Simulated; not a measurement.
Molecular dynamics on a 2×2×1 supercell (16 atoms) of AlAs (wurtzite), relaxed with r2SCAN. Forces come from r2SCAN in a plane-wave code: a Langevin thermostat at fixed volume, 300 K, steps of 1 fs. Computed, non-magnetic; the trajectory is short and the cell small, so nothing here is a converged average. The structure comes from a prototype and may be hypothetical.

```yaml
crystal:
  lattice:
    - [8.0139600333, 0.0, 0.0]
    - [-4.0069800166, 6.9402929737, 0.0]
    - [0.0, 0.0, 6.5841380035]
  atoms:
    - { symbol: Al, position: [0.1666666667, 0.3333333333, 0.0002552175] }
    - { symbol: Al, position: [0.3333333333, 0.1666666667, 0.5002552175] }
    - { symbol: As, position: [0.1666666667, 0.3333333333, 0.3747447825] }
    - { symbol: As, position: [0.3333333333, 0.1666666667, 0.8747447825] }
    - { symbol: Al, position: [0.1666666667, 0.8333333333, 0.0002552175] }
    - { symbol: Al, position: [0.3333333333, 0.6666666667, 0.5002552175] }
    - { symbol: As, position: [0.1666666667, 0.8333333333, 0.3747447825] }
    - { symbol: As, position: [0.3333333333, 0.6666666667, 0.8747447825] }
    - { symbol: Al, position: [0.6666666667, 0.3333333333, 0.0002552175] }
    - { symbol: Al, position: [0.8333333333, 0.1666666667, 0.5002552175] }
    - { symbol: As, position: [0.6666666667, 0.3333333333, 0.3747447825] }
    - { symbol: As, position: [0.8333333333, 0.1666666667, 0.8747447825] }
    - { symbol: Al, position: [0.6666666667, 0.8333333333, 0.0002552175] }
    - { symbol: Al, position: [0.8333333333, 0.6666666667, 0.5002552175] }
    - { symbol: As, position: [0.6666666667, 0.8333333333, 0.3747447825] }
    - { symbol: As, position: [0.8333333333, 0.6666666667, 0.8747447825] }
kpoints:
  mp_grid: { grid: [3, 3, 2] }
hamiltonian:
  xc: r2scan
scf:
  occupations: { method: fermi_dirac, width: 0.026 }
md:
  ensemble: nvt_langevin
  temperature: 300
  timestep: 1.0
  n_steps: 40
  initial_velocities: maxwell_boltzmann
  seed: 7232
```

Run as `dft run input.yaml --threads 4 --pin off --max-ram 3686MiB --backend cpu --events-out ev --progress --plain --runs-dir out`. It ended after 7.6 min on 4 threads of Arm Neoverse V2 (shared host), load about 0.6 per core; peak host memory 1.9 GiB.

```tsv
step	t (fs)	T (K)	free energy F from step 0 (meV/atom)	kinetic energy (meV/atom)	largest force (eV/Å)
0	0	281	0.0	36.4	0.00
1	1	283	0.1	36.6	0.09
2	2	277	0.4	35.8	0.18
3	3	275	0.9	35.6	0.25
4	4	277	1.7	35.8	0.33
5	5	272	2.6	35.1	0.41
6	6	245	3.6	31.7	0.49
7	7	239	4.8	30.8	0.56
8	8	234	6.2	30.3	0.63
9	9	198	7.6	25.6	0.70
10	10	195	9.0	25.2	0.75
11	11	190	10.5	24.6	0.80
12	12	197	12.1	25.5	0.85
13	13	185	13.7	23.9	0.91
14	14	170	15.4	22.0	0.96
15	15	168	17.0	21.7	1.01
16	16	165	18.7	21.3	1.05
17	17	161	20.4	20.7	1.10
18	18	148	22.0	19.1	1.15
19	19	141	23.6	18.3	1.20
20	20	134	25.0	17.3	1.25
21	21	128	26.4	16.5	1.30
22	22	132	27.6	17.1	1.33
23	23	136	28.6	17.6	1.36
24	24	145	29.6	18.7	1.40
25	25	155	30.4	20.0	1.42
26	26	152	31.0	19.6	1.44
27	27	161	31.4	20.8	1.45
28	28	176	31.8	22.7	1.47
29	29	194	32.1	25.1	1.49
30	30	202	32.2	26.1	1.51
31	31	214	32.3	27.6	1.52
32	32	209	32.2	27.0	1.53
33	33	213	32.1	27.6	1.53
34	34	218	31.9	28.2	1.53
35	35	222	31.6	28.7	1.52
36	36	225	31.2	29.1	1.51
37	37	227	30.6	29.4	1.49
```

The temperature starts at 281 K, is lowest at step 21 (128 K, 21 fs) and ends at 227 K. The thermostat hasn't had time to restore it. The atoms start on their lattice sites with kinetic energy alone, so much of it first passes into potential energy. By the last step the atoms have moved 0.09 Å in the root mean square, the drift of the whole cell taken out, 0.13 Å at most. The job's limit cut the run after 37 of 40 steps.

Positions (Å) and forces (eV/Å) at step 37:
```
Al  -0.014   2.414   0.045     0.109  -1.330  -0.672
Al   1.998   1.162   3.363     0.382  -0.499  -0.052
As   0.073   2.288   2.446    -0.174   0.705   0.343
As   2.020   1.057   5.806    -0.442   1.044   0.048
Al  -2.020   5.726   0.013    -0.546   0.170   0.452
Al   0.014   4.660   3.229    -0.263  -0.229   0.191
As  -2.074   5.748   2.514     0.695   0.434  -0.537
As  -0.091   4.625   5.723     0.406  -0.063  -0.356
Al   3.986   2.293   0.057    -0.010   0.308  -0.700
Al   6.061   1.219   3.219    -0.254  -0.131   0.753
As   4.009   2.258   2.480    -0.208   0.723   0.197
As   5.977   1.174   5.754     0.355  -0.074  -0.088
Al   1.863   5.742  -0.012     0.961   0.548  -0.335
Al   4.006   4.646   3.323    -0.762  -0.548  -0.663
As   1.965   5.865   2.422     0.436  -0.565   0.276
As   3.994   4.666   5.694    -0.685  -0.491   1.144
```
